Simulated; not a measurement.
A plane-wave DFT run (scalar-relativistic PAW potentials unless the input names others): input and command.

```yaml
crystal:
  lattice:
    - [3.9392918004, 0.0, 0.0]
    - [-1.9696459002, 3.4115267721, 0.0]
    - [0.0, 0.0, 48.4440739198]
  atoms:
    - { symbol: Si, position: [0.3333333333, 0.6666666667, 0.4471783413] }
    - { symbol: Si, position: [0.6666666667, 0.3333333333, 0.4326087066] }
    - { symbol: F, position: [0.3333333333, 0.6666666667, 0.4807243324] }
    - { symbol: F, position: [0.6666666667, 0.3333333333, 0.3990303755] }
    - { symbol: Si, position: [0.3333333333, 0.6666666667, 0.5673849242] }
    - { symbol: Si, position: [0.0, 0.0, 0.5528278812] }
    - { symbol: F, position: [0.3333333333, 0.6666666667, 0.6009640054] }
    - { symbol: F, position: [0.0, 0.0, 0.5192814334] }
  periodic: [true, true, false]
basis:
  ecutwfc: 420
kpoints:
  mp_grid: { grid: [12, 12, 1] }
hamiltonian:
  xc: pbe
  dispersion: d3bj
  pseudopotentials: { kind: nc }
scf:
  occupations: { method: gaussian, width: 0.02 }
  max_iter: 100
output:
  forces: true
  eigenvalues: true
  stress: true
magnetization:
  spin_polarized: true
  spin_orbit: true
```

```bash
dft run input.yaml --threads 1 --pin off --max-ram 2560MiB --backend cpu --events-out ev --progress --plain --runs-dir out
```

Will this input run?

The program refuses it, because of spin-orbit coupling on scalar files and without noncollinear: true (magnetization: not typed → {"spin_polarized": true, "spin_orbit": true}; hamiltonian.pseudopotentials: not typed → {"kind": "nc"}). Without those keys it is accepted.

Abridged log:
```
Error: 2 input errors — fix all and re-run
  1. inconsistent input (magnetization.spin_orbit, magnetization.noncollinear): true requires noncollinear: true — spin–orbit coupling acts on 2-spinor wavefunctions; set both flags
  2. inconsistent input (magnetization.spin_orbit, hamiltonian.pseudopotentials.kind): true requires a fully-relativistic hamiltonian.pseudopotentials.kind (nc_fr or paw_fr), or kind: all_electron without datasets and paw, which then solves Dirac's equation on LAPW. paw_fr resolves this project's PAW files (source: dft) by j as it reads them
```